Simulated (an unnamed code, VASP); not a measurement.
## One calculation of CuO, two programs

The input INCAR:

```
SYSTEM = CuO
PREC = Accurate
ENCUT = 520
EDIFF = 1E-6
ISMEAR = -1
SIGMA = 0.05
LREAL = .False.
LASPH = .True.
NELM = 80
ALGO = Normal
ISIF = 2
LWAVE = .False.
LCHARG = .False.
GGA = PE
NBANDS = 25
```

The input KPOINTS:

```
Automatic mesh
0
Gamma
  8 8 6
  0 0 0
```

The input POSCAR:

```
CuO
1.0
    3.1541828075      0.0000000000      0.0000000000
    0.0000000000      3.1541828075      0.0000000000
    0.0000000000      0.0000000000      4.6183260179
Cu O
2 2
Direct
    0.0000000000      0.0000000000      0.0000000000
    0.5000000000      0.5000000000      0.0000000000
    0.5000000000      0.0000000000      0.2670000000
    0.0000000000      0.5000000000      0.7330000000
```

File input.yaml:

```yaml
crystal:
  lattice:
    - [3.1541828075, 0.0, 0.0]
    - [0.0, 3.1541828075, 0.0]
    - [0.0, 0.0, 4.6183260179]
  atoms:
    - { symbol: Cu, position: [0.0, 0.0, 0.0] }
    - { symbol: Cu, position: [0.5, 0.5, 0.0] }
    - { symbol: O, position: [0.5, 0.0, 0.267] }
    - { symbol: O, position: [0.0, 0.5, 0.733] }
hamiltonian:
  xc: pbe
  pseudopotentials: { kind: paw }
kpoints:
  mp_grid: { grid: [8, 8, 6] }
scf:
  occupations: { method: fermi_dirac, width: 0.05 }
output:
  forces: true
  stress: true
  eigenvalues: true
  write_density: true
  write_potential: true
  elf: true
  volumetric_format: npy
```

The cell was built by a generator and needn't be a form met in nature.

Alike in both runs: task single point; functional PBE; k mesh 8 × 8 × 6; occupations fermi-dirac, width 0.05 eV; no spin polarisation.

|  | VASP | unnamed code |
| --- | --- | --- |
| version | VASP 6.6.1 | unnamed code |
| potentials or method | VASP PAW PBE potentials, release 64 (Cu, O) | unnamed-code PAW |
| plane-wave cutoff (eV) | 520 | 420 |
| valence electrons in the cell | 34 | 50 |

|  | VASP | unnamed code | unnamed code less VASP |
| --- | --- | --- | --- |
| gap on the k mesh at the Fermi level (eV) | none | none | - |
| pressure (GPa) | 21.4 | 20.6 | -0.76 |
| largest component of the traceless stress (GPa) | 26.98 | 26.79 | -0.185 |
| rms of the force components (eV/Å) | 0.230 | 0.267 | +0.0374 |

Atom by atom the forces differ by 0.037 eV/Å (rms over components). A gap of «none» marks a metal or a gap that the smearing closes. With one functional, cell and mesh, what is left measures potentials, basis and numerics. The two sets of potentials don't hold the same shells in valence.

Caveats: the run has no spin polarisation; semilocal functionals often make such compounds metallic where correlation or magnetic order opens a gap, which also shifts bond lengths; so large a pressure means that the cell lies far from this level's equilibrium, or that cutoff or potentials fall short (VASP); the pressure holds a Pulay correction of +0.7 GPa for the finite cutoff (unnamed code).

How long it took:

|  | VASP | unnamed code |
| --- | --- | --- |
| wall time | not given | 6.7 s |
| run on | 1 core | 2 threads |
| processor | Intel Xeon 6975P-C (Granite Rapids) | AMD EPYC (Zen 3) |
| launch command | `mpirun -np 1 vasp_std > vasp.out` | `dft run input.yaml --threads 2 --pin off --max-ram 5632MiB --backend cpu --events-out ev --progress --plain --runs-dir out` |

Each run was timed once on a shared host, so it is rough. A time includes anything else that the run computed. The unnamed code was a development build.
